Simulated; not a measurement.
Input and command of a calculation (plane waves; scalar-relativistic PAW potentials unless the input names others):

```yaml
crystal:
  lattice:
    - [-2.4760622652, 2.4760622652, 2.7813577671]
    - [2.4760622652, -2.4760622652, 2.7813577671]
    - [2.4760622652, 2.4760622652, -2.7813577671]
  atoms:
    - { symbol: Zr, position: [0.0, 0.0, 0.0] }
    - { symbol: Al, position: [0.75, 0.25, 0.5] }
    - { symbol: Al, position: [0.25, 0.75, 0.5] }
basis:
  ecutwfc: "120 eV"
kpoints:
  mp_grid: { grid: [14, 14, 14] }
hamiltonian:
  xc: pbe
scf:
  occupations: { method: gaussian, width: 0.1 }
  max_iter: 100
output:
  forces: true
  eigenvalues: true
  stress: true
```

```bash
dft run input.yaml --threads 1 --pin off --max-ram 2560MiB --backend cpu --events-out ev --progress --plain --runs-dir out
```

Abridged log:
```
Basis set: ecut = 120 eV, 193 PW (Γ), exchange–correlation on 32×32×32 points (8 copies of the dense FFT grid, shifted against one another)
Bands: 13, of which v1, the nominal top of the filled ones, is band 9 counted from 1 (8 counted from 0)
Symmetry: 16 space group operations
k-points: 244 of 2744
SCF iter   1: F=—  HF=-5240.389792 eV  |F-HF|=—  |Δ(HF+E_count)|=         —  Δρ=1.02e-1  dr2=6.05e0  ethr=1.77e-3  ⟨swp⟩=5.4  Hψ=17722  notcnv=0
SCF iter   2: F=—  HF=-5238.406302 eV  |F-HF|=—  |Δ(HF+E_count)|=    1.98e0  Δρ=5.52e-2  dr2=1.58e0  ethr=1.77e-3  ⟨swp⟩=2.1  Hψ=8314  notcnv=0
SCF iter   3: F=—  HF=-5237.692334 eV  |F-HF|=—  |Δ(HF+E_count)|=   7.14e-1  Δρ=6.32e-3  dr2=3.62e-2  ethr=1.77e-3  ⟨swp⟩=2.4  Hψ=6551  notcnv=0
SCF iter   4: F=—  HF=-5237.684087 eV  |F-HF|=—  |Δ(HF+E_count)|=   8.25e-3  Δρ=1.55e-3  dr2=3.47e-3  ethr=2.01e-4  ⟨swp⟩=2.3  Hψ=5389  notcnv=0
SCF iter   5: F=—  HF=-5237.683161 eV  |F-HF|=—  |Δ(HF+E_count)|=   9.25e-4  Δρ=4.13e-4  dr2=2.47e-4  ethr=1.93e-5  ⟨swp⟩=2.1  Hψ=4430  notcnv=0
SCF iter   6: F=—  HF=-5237.683165 eV  |F-HF|=—  |Δ(HF+E_count)|=   3.62e-6  Δρ=1.09e-4  dr2=2.16e-5  ethr=1.37e-6  ⟨swp⟩=2.6  Hψ=4390  notcnv=0
SCF iter   7: F=—  HF=-5237.683718 eV  |F-HF|=—  |Δ(HF+E_count)|=   5.53e-4  Δρ=3.64e-5  dr2=1.78e-6  ethr=1.20e-7  ⟨swp⟩=2.0  Hψ=4398  notcnv=0
SCF iter   8: F=—  HF=-5237.683718 eV  |F-HF|=—  |Δ(HF+E_count)|=   3.80e-7  Δρ=9.56e-6  dr2=1.13e-7  ethr=9.89e-9  ⟨swp⟩=2.0  Hψ=4377  notcnv=0
SCF iter   9: F=-5237.683718 eV  HF=-5237.683718 eV  |F-HF|=3.00e-9  |Δ(HF+E_count)|=   1.03e-8  Δρ=2.35e-6  dr2=6.39e-9  ethr=5.56e-10  ⟨swp⟩=3.9  Hψ=8870  notcnv=0
SCF 1 converged in 9 iterations: F = -5237.683718 eV  dr2 = 6.39e-9
SCF converged after 9 iterations
Free energy (F): -5237.683718 eV
Harris-Foulkes:  -5237.683718 eV  (|F-HF|=3.00e-9)
Internal energy: -5237.674610 eV  (E = F + TS)
E sigma→0 (E₀):  -5237.679164 eV
Entropy (-TS):   -0.009108 eV (-3.036 meV/atom)
Fermi energy:    8.307883 eV
--- Forces (eV/Å), atoms counted from 1 ---
  atom   1  Zr     0.00000000     0.00000000     0.00000000
  atom   2  Al     0.00000000     0.00000000     0.00000000
  atom   3  Al     0.00000000     0.00000000     0.00000000
--- Stress (GPa, compression-positive) ---
        8.372620       0.000000       0.000000
        0.000000       8.372620       0.000000
        0.000000       0.000000       8.580188
  P = ⅓ Tr σ = 8.4418 GPa (84.418 kbar)
```

Problem. What is wrong with this input?

Solution. The fault is a cutoff far too low (basis.ecutwfc: 420 → "120 eV", the first being the value of the sound run). Setting it back cures it. The log, from which this was withheld above, says: «Warning: basis.ecutwfc = 120 eV is below the records' recommended 420 eV, and the density's cutoff is lower with it unless basis.ecutrho_ratio is high enough to keep the records' density cutoff: compare with a run at a higher cutoff» The run converged all the same, with an energy at zero smearing 6.8 eV/atom above the reference's, pressure 8.44 GPa, largest force 0.000 eV/Å, no gap on the mesh, so convergence alone doesn't show that an input is right. A reference run on usual settings, whose relaxation ended at this geometry, converged, and the end of its own relaxation has pressure 0.01 GPa, largest force 0.000 eV/Å, no gap on the mesh.

Of two timed runs behind this (inputs of 3 atoms), the shorter needed 5.7 s of wall time and the longer 82 s, on one thread (processor not recorded). For example: PBE cell relaxation, 82 s. The program was a development build.
